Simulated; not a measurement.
This run works on a generated trial structure, not on a known crystal.

Input and command of a plane-wave DFT calculation:

```yaml
crystal:
  lattice:
    - [4.19783661, 0.0, 0.0]
    - [-2.0989183, 3.63543314, 0.0]
    - [0.0, 0.0, 10.28255771]
  atoms:
    - { symbol: Al, position: [0.33333333, 0.66666667, 0.66666667] }
    - { symbol: In, position: [0.0, 0.0, 0.0] }
    - { symbol: In, position: [0.66666667, 0.33333333, 0.33333333] }
    - { symbol: Sb, position: [0.0, 0.0, 0.75] }
    - { symbol: Sb, position: [0.33333333, 0.66666667, 0.41666667] }
    - { symbol: Sb, position: [0.66666667, 0.33333333, 0.08333333] }
basis:
  ecutwfc: 420
kpoints:
  mp_grid: { grid: [6, 6, 2] }
hamiltonian:
  xc: pbe
scf:
  occupations: { method: gaussian, width: 0.1 }
  lower_state_search: "off"
output:
  forces: true
  stress: true
  eigenvalues: true
relax:
  adjacent_minimum: "off"
  f_tol: 0.04
  max_steps: 70
  cell: { stress_tol: 0.4 }
```

```bash
dft run input.yaml --threads 1 --pin off --max-ram 2560MiB --backend cpu --events-out ev --progress --plain --runs-dir out
```

Processor: Intel(R) Xeon(R) Platinum 8259CL CPU @ 2.50GHz (Skylake/Cascade Lake), 1 thread, on a host shared with other jobs.

Q: Estimate time, memory and problem size.

A: About 74 s, peak memory 0.53 GiB. It solves 45 bands at 14 k points (after reduction by symmetry) with about 4051 plane waves (on the last cell), in 40 SCF iterations over 6 ionic steps.
